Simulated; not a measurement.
**GaP: a single-point run**

Wanted: a converged single-point run for GaP, and a check of what comes out. The structure is shown as the input types it.

Method: density functional or hybrid calculation with the settings of its input, plane waves (as first typed).

### Step 1. Starting point

The structure is cubic, space group F-43m (No. 216). The conventional cell has a = 5.451 Å, b = 5.451 Å, c = 5.451 Å, α = 90.00°, β = 90.00°, γ = 90.00°. Ga (site symmetry -43m) has 4 P at 2.36 Å in its first shell of neighbours. P (site symmetry -43m) has 4 Ga at 2.36 Å in its first shell of neighbours.

Coordinates:

```xyz
2
Lattice="0.0000 2.7254 2.7254 2.7254 0.0000 2.7254 2.7254 2.7254 0.0000" Properties=species:S:1:pos:R:3 pbc="T T T"
Ga    0.0000    0.0000    0.0000
P     1.3627    1.3627    1.3627
```

### Step 2. The run

Contents of input.yaml:

```yaml
crystal:
  lattice:
    - [0.0, 2.7253992957, 2.7253992957]
    - [2.7253992957, 0.0, 2.7253992957]
    - [2.7253992957, 2.7253992957, 0.0]
  atoms:
    - { symbol: Ga, position: [0.0, 0.0, 0.0] }
    - { symbol: P, position: [0.25, 0.25, 0.25] }
kpoints:
  mp_grid: { grid: [6, 6, 6] }
hamiltonian:
  xc: pbesol
scf:
  occupations: { method: fixed }
  n_extra_bands: 4
  max_iter: 81
output:
  forces: true
  stress: true
  eigenvalues: true
basis:
  ecutrho_ratio: 1
```

Run with:

```console
> dft run input.yaml --threads 4 --pin off --max-ram 3686MiB --backend cpu --events-out ev --progress --plain --runs-dir out
```

**Question.** How will this run end, and is anything wrong with its input?

This run ends as converged, with warnings (cutoff below recommended). It gives a pressure of 30 GPa, which is large; a structure far from rest gives such values too, whatever the setting.

In the input, basis.ecutrho_ratio is 1. The density grid can't hold the products of the orbitals.

To check: delete basis.ecutrho_ratio (the default then holds).

Timing: of two timed runs behind this (inputs of 2 atoms), the shorter took 0.76 s of wall time and the longer 1.1 s, on 4 threads of Arm Neoverse N1. For example: PBEsol single point, 1.1 s. The hosts were shared with other jobs. The program was a development build.
